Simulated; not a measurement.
# Band table of Nb (bcc type)

```yaml
crystal:
  lattice:
    - [-1.26632, 1.26632, 1.26632]
    - [1.26632, -1.26632, 1.26632]
    - [1.26632, 1.26632, -1.26632]
  atoms:
    - { symbol: Nb, position: [0.00000, 0.00000, 0.00000] }
```

The cell comes from a relaxation on PAW files under the same functional.

All numbers are r²SCAN results (scalar-relativistic) from the program, with a Γ-centred 18×18×18 k mesh, Fermi–Dirac smearing of 0.1 eV, no spin polarisation. Methods: LAPW: all electrons, basis error target 1 meV/atom.

This run: volume at 0.45 of the series' base cell.

Path points, in fractions of the reciprocal vectors: Γ (0.000, 0.000, 0.000), H (0.500, -0.500, 0.500), N (0.000, 0.000, 0.500), P (0.250, 0.250, 0.250). The distance column jumps between branches of the path. Levels in eV from the Fermi level; bands 14 to 18, counted from the lowest band of the run. The gap is zero, the pressure 604.9 GPa.

```
# k(1/Å) point b14 b15 b16 b17 b18
0.000 Γ -3.85 -2.72 -2.72 -2.72 3.86
0.310 - -3.00 -2.76 -2.76 -2.41 1.86
0.620 - -2.59 -2.59 -1.73 -1.46 -1.27
0.930 - -5.21 -1.75 -1.75 -0.35 0.10
1.240 - -8.19 -1.61 -0.06 -0.06 2.23
1.551 - -10.57 -5.17 2.46 2.46 4.86
1.861 - -12.29 -9.31 5.72 5.72 7.79
2.171 - -13.33 -12.48 9.40 9.40 10.52
2.481 H -13.68 -13.68 11.81 11.81 11.81
2.700 - -13.39 -13.17 9.81 10.35 11.90
2.919 - -12.57 -11.73 6.18 7.44 12.16
3.139 - -11.32 -9.50 2.46 4.40 12.57
3.358 - -9.92 -6.65 -0.95 1.91 13.08
3.577 - -9.01 -3.88 -3.32 0.78 13.64
3.797 - -9.19 -6.16 0.36 1.71 14.15
4.016 - -9.89 -7.62 4.03 4.20 13.41
4.235 N -10.22 -8.13 5.68 6.94 10.62
4.454 - -10.00 -7.99 5.27 6.39 10.36
4.674 - -9.36 -7.56 4.32 5.37 9.21
4.893 - -8.31 -6.88 3.22 4.46 6.97
5.112 - -6.92 -5.98 2.22 3.85 3.87
5.332 - -5.36 -4.94 0.87 1.16 2.29
5.551 - -4.01 -3.88 -1.30 -0.93 2.23
5.770 - -3.54 -3.05 -2.64 -2.26 3.16
5.989 Γ -3.85 -2.72 -2.72 -2.72 3.86
6.258 - -3.37 -3.09 -3.09 -1.70 3.34
6.527 - -4.08 -4.08 -2.62 1.60 2.92
6.795 - -5.12 -5.12 -1.62 3.31 3.31
7.064 - -5.58 -5.58 -0.39 4.24 4.24
7.332 - -5.25 -5.25 0.88 5.42 5.42
7.601 - -4.19 -4.19 1.68 6.53 6.53
7.869 - -2.66 -2.66 1.19 7.30 7.30
8.138 P -1.05 -1.05 -1.05 7.56 7.56
8.406 - -4.16 -0.02 -0.02 7.32 7.32
8.675 - -6.76 -0.49 -0.49 6.88 6.88
8.944 - -7.57 -2.74 -2.74 6.93 6.93
9.212 - -5.89 -5.83 -5.83 7.54 7.54
9.481 - -8.89 -8.89 -2.08 8.54 8.54
9.749 - -11.42 -11.42 3.00 9.82 9.82
10.018 - -13.09 -13.09 8.45 11.14 11.14
10.286 H -13.68 -13.68 11.81 11.81 11.81
12.435 P -1.05 -1.05 -1.05 7.56 7.56
12.590 - -2.45 -1.47 0.45 7.42 7.54
12.745 - -3.75 -2.62 2.04 7.10 7.47
12.900 - -4.92 -4.22 3.69 6.72 7.36
13.055 - -5.97 -5.97 5.39 6.37 7.24
13.210 - -7.63 -6.86 6.08 7.09 7.12
13.365 - -9.00 -7.54 5.86 7.03 8.69
13.520 - -9.90 -7.98 5.72 6.96 10.03
13.675 N -10.22 -8.13 5.68 6.94 10.62
```

The run behind this took 20 s on one thread of Arm Neoverse V1, with a peak memory of 0.39 GiB. Command: `dft run input.yaml --threads 1 --pin off --max-ram 2048MiB --backend cpu --events-out ev --progress --plain --runs-dir out`. The host was shared, so the time is rough. The program was a development build.
